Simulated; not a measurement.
Relaxing CaHCl

Computed with DFT PBE, scalar-relativistic, plane waves, PAW. Cutoff 420 eV, Γ-centred k mesh, Gaussian smearing, no spin polarisation in the final step.

This is the end of a relaxation of cell and atoms.

```yaml
crystal:
  lattice:
    - [3.85312, 0.00000, 0.00000]
    - [-1.92656, 3.33690, 0.00000]
    - [0.00000, 0.00000, 11.83657]
  atoms:
    - { symbol: Ca, position: [0.00000, 0.00000, 0.11261] }
    - { symbol: Ca, position: [0.00000, 0.00000, 0.61261] }
    - { symbol: H, position: [0.33333, 0.66667, 0.17490] }
    - { symbol: H, position: [0.66667, 0.33333, 0.67490] }
    - { symbol: Cl, position: [0.33333, 0.66667, 0.47828] }
    - { symbol: Cl, position: [0.66667, 0.33333, 0.97828] }
```

The zero of energy is the elements' standard structures at the same level (Cl₂, H₂ as molecules); no fitted shifts are applied.

Question: What space group does it have?

Answer: P6_3mc (No. 186). Conventional cell: a = 3.853 Å, c = 11.837 Å. Ca has 3 H at 2.34 Å and 3 Cl at 2.73 Å; around H lie 3 Ca at 2.34 Å; Cl is coordinated by 3 Ca at 2.73 Å (next H at 3.22 Å).

Question: What is its formation energy per atom?

Answer: -1.379 eV/atom.

Question: Is it a metal?

Answer: No, the gap on the 6×6×2 mesh is 4.11 eV.

The final run used a 6×6×2 mesh on its 6-atom cell and 0.02 eV smearing. No dispersion correction is applied, so the spacing between layers, chains or molecules is poorly fixed, and with it the volume and density. The cell came from a trial start, so CaHCl may not exist in this structure.

Cost: 3 runs of about 1.9 core-minutes in all, on Arm Neoverse V2 (shared hosts).